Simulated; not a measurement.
# A plane-wave run on BCl$_{3}$

Input file of the program:

```yaml
crystal:
  lattice:
    - [0.0, -3.382517, 4.984923]
    - [2.74101, -1.981973, -4.984923]
    - [3.878967, 1.981973, 4.984923]
  atoms:
    - { symbol: B, position: [0.0, 0.0, 0.0] }
    - { symbol: B, position: [0.5, 0.5, 0.5] }
    - { symbol: Cl, position: [0.417, 0.917, 0.75] }
    - { symbol: Cl, position: [0.083, 0.25, 0.75] }
    - { symbol: Cl, position: [0.75, 0.583, 0.75] }
    - { symbol: Cl, position: [0.583, 0.083, 0.25] }
    - { symbol: Cl, position: [0.917, 0.75, 0.25] }
    - { symbol: Cl, position: [0.25, 0.417, 0.25] }
  symmetry: { tolerance: 0.0003 }
kpoints:
  mp_grid: { grid: [2, 2, 2], shift: [0, 0, 0] }
magnetization:
  spin_polarized: false
scf:
  occupations: { method: gaussian, width: 0.0108 }
hamiltonian:
  pseudopotentials: { kind: paw }
  xc: hse06
basis:
  ecutwfc: 420
  fft_grid_basis: typed
output:
  forces: true
  stress: true
  eigenvalues: true
  bader: true
  populations: true
  elf: true
  write_potential: true
  volumetric_format: npy
  dos:
    e_range: [-12, 8]
    de: 0.05
    projected: { site_lists: { B: [B], Cl: [Cl] } }
    method: { smearing: { sigma: 0.1, scheme: gaussian } }
```

Excerpt of what it printed:

```
SCF iter   1: F=—  Δρ=3.66e-3  dr2=2.14e-2
SCF iter   2: F=—  Δρ=1.77e-3  dr2=9.03e-3
SCF iter   3: F=—  Δρ=8.58e-4  dr2=1.53e-3
SCF iter   4: F=—  Δρ=3.38e-4  dr2=1.96e-4
SCF iter   5: F=—  Δρ=7.32e-5  dr2=7.78e-6
SCF iter   6: F=-6785.2074 eV  Δρ=1.19e-5  dr2=1.66e-7
SCF iter   1: F=—  Δρ=9.83e-3  dr2=3.78e-1
SCF iter   2: F=—  Δρ=6.16e-3  dr2=1.71e-1
SCF iter   3: F=—  Δρ=1.61e-3  dr2=6.76e-3
SCF iter   4: F=—  Δρ=1.16e-3  dr2=3.92e-3
SCF iter   5: F=—  Δρ=1.80e-4  dr2=5.89e-5
SCF iter   6: F=—  Δρ=1.03e-4  dr2=1.67e-5
SCF iter   7: F=-6787.8692 eV  Δρ=1.08e-5  dr2=1.61e-6
hybrid outer 1: dexx = +2.117e-2 eV, tail = 1.62e-5 eV
SCF iter   1: F=—  Δρ=2.13e-5  dr2=4.12e-7
SCF iter   2: F=—  Δρ=1.18e-5  dr2=8.84e-8
SCF iter   3: F=—  Δρ=5.32e-6  dr2=1.84e-8
SCF iter   4: F=—  Δρ=1.50e-6  dr2=9.04e-9
SCF iter   5: F=-6787.8691 eV  Δρ=1.31e-7  dr2=9.26e-11
hybrid outer 2: dexx = +2.697e-7 eV, tail = 4.03e-9 eV, Δε = 7.20e-4 eV (about 1.19e-5 eV left of the loop's levels), ΔF = 2.04e-3 eV/Å (tail 1.80e-4)
Free energy (F): -6787.8691 eV
Frozen-core exchange: fock
Harris-Foulkes:  -6787.8691 eV  (|F-HF|=2.82e-11)
Internal energy: -6787.8691 eV  (E = F + TS)
E sigma→0 (E₀):  -6787.8691 eV
Fermi energy:    1.1771 eV
--- Per-component energies (eV) ---
  E_band       = -221.3619
  E_kinetic    = 1010.8936
  E_local      = -1391.8414  (includes V_loc(G=0)·N_el)
  E_nonlocal   = 191.7711
  E_hartree    = 397.1922
  E_xc         = -553.5326
  E_vxc        = -626.0872  (∫ρ·V_xc dr)
  E_exx        = -96.1246  (= α·E_x^exact, valence–valence)
  E_paw        = -4149.3463  (= ΣΔE_a)
  E_vpaw       = -8.2335  (= ΣTr[D̂ρ^β])
  E_aug_tail   = 0.0006  (compensation charges beyond the density's cutoff)
  E_ewald      = -2196.1897
  E_core_change = -0.6920  (= ΣΔE_core)
  E_smearing   =  0.0000  (= −TS)
--- Forces (eV/Å), atoms counted from 1 ---
  atom   1  B      0.0000     0.0000     0.0000
  atom   2  B      0.0000     0.0000     0.0000
  atom   3  Cl    -0.6081     1.1901     0.0000
  atom   4  Cl     0.0000    -0.7504     1.1059
  atom   5  Cl     0.6081    -0.4397    -1.1059
  atom   6  Cl     0.6081    -1.1901     0.0000
  atom   7  Cl     0.0000     0.7504    -1.1059
  atom   8  Cl    -0.6081     0.4397     1.1059
--- Stress (GPa, compression-positive) ---
      -14.7776      -0.7239      -0.4912
       -0.7239     -13.7308      -0.2510
       -0.4912      -0.2510     -13.5312
  P = ⅓ Tr σ = -14.0132 GPa (-140.132 kbar)
--- Löwdin populations: 8 sites ---
  site symbol       q [e]
     0      B      2.7416
     1      B      2.7416
     2     Cl      7.0579
     3     Cl      7.0579
     4     Cl      7.0579
     5     Cl      7.0579
     6     Cl      7.0579
     7     Cl      7.0579
  spilling = 0.0035 (of n_electrons = 48.0000)
--- Bader charges: 8 sites ---
  site symbol  charge [e]  shift [e]
     0      B      1.0173     0.0004
     1      B      1.0173     0.0004
     2     Cl     -0.3391     0.0001
     3     Cl     -0.3391     0.0001
     4     Cl     -0.3391     0.0001
     5     Cl     -0.3391     0.0001
     6     Cl     -0.3391     0.0001
     7     Cl     -0.3391     0.0001
```

Origin: a known structure type with other elements, at an estimated volume, so it need not be a known compound. Caveats: the exchange threshold is loose for a stress; the SCF threshold is loose for a stress; hybrid functional on a coarse k mesh.

Run time: the run behind this (8 atoms in its input) took 31 s of wall time on 2 threads (processor not recorded). The program was a development build.
